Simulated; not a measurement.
# Calculated field gradients at the nuclei for GeS2 under strain

The cell is a structure deposited in the COD, relaxed with PBE at fixed cell and then changed (z stretched by 1 %, ions relaxed).

```
Ge S
1.0
     0.00000   11.17000    3.46430
     5.83000    0.00000    3.46430
     5.83000   11.17000    0.00000
Ge S
6 12
Direct
  0.00518 0.00518 0.99482
  0.25518 0.25518 0.24482
  0.00285 0.97273 0.27478
  0.97273 0.00285 0.74964
  0.50036 0.97522 0.27727
  0.97522 0.50036 0.24715
  0.23232 0.17542 0.91838
  0.17542 0.23232 0.67387
  0.57613 0.33162 0.07458
  0.33162 0.57613 0.01768
  0.66087 0.02370 0.30155
  0.02370 0.66087 0.01388
  0.23612 0.94845 0.22630
  0.94845 0.23612 0.58913
  0.75400 0.61692 0.50250
  0.61692 0.75400 0.12658
  0.12342 0.74750 0.63308
  0.74750 0.12342 0.49600
```

Atom numbers follow the list; atoms alike are taken as one site, whose name carries the number of the first.

The numbers come from a DFT calculation (PBE, plane waves and PAW, scalar-relativistic, 420 eV cutoff, Γ-centred 6×6×6 k-points, Fermi–Dirac smearing 0.02 eV).

C_Q = eQV_zz/h, which is 24.18 MHz for Q = 1 b and V_zz = 10²¹ V/m²; η = (V_xx − V_yy)/V_zz. Directions are in the Cartesian axes of the cell vectors above, for the atom listed; none is given where the gradient is under 0.02 or η is above 0.95.

**Question.** Which values are expected at the nuclei?

**Answer.** 

```csv
site,first atom,first shell,V_zz (10²¹ V/m²),η,"direction of V_zz (x, y, z)"
Ge1,1,4 S at 2.24–2.25 Å,-2.14,0.00,0.99 -0.11 0.00
Ge3,3,4 S at 2.23–2.25 Å,-1.50,0.28,-0.34 0.80 0.49
S7,7,"2 Ge at 2.24–2.25 Å, angle 99°",-18.97,0.41,0.90 -0.41 0.13
S11,11,"2 Ge at 2.23–2.25 Å, angle 100°",-20.3,0.42,0.38 -0.35 0.86
S15,15,"2 Ge at 2.23–2.24 Å, angle 101°",-19.36,0.37,-0.20 0.98 -0.03
```

At S7, S11 and S15 V_zz stands upright on the plane of its two bonds (within 3°) in each case.

The database positions were far from equilibrium, so the relaxed structure may not be the compound's real one.

The relaxation (4 steps) took 1.9 min of wall time (7.2 min of CPU time) and 2.6 GiB at its peak, on 4 threads of Intel Xeon Platinum 8488C (Sapphire Rapids) (x86_64; 16 cores open to the job, memory cap 8.0 GiB, no GPU), a shared host with a load of 0.4 a core.
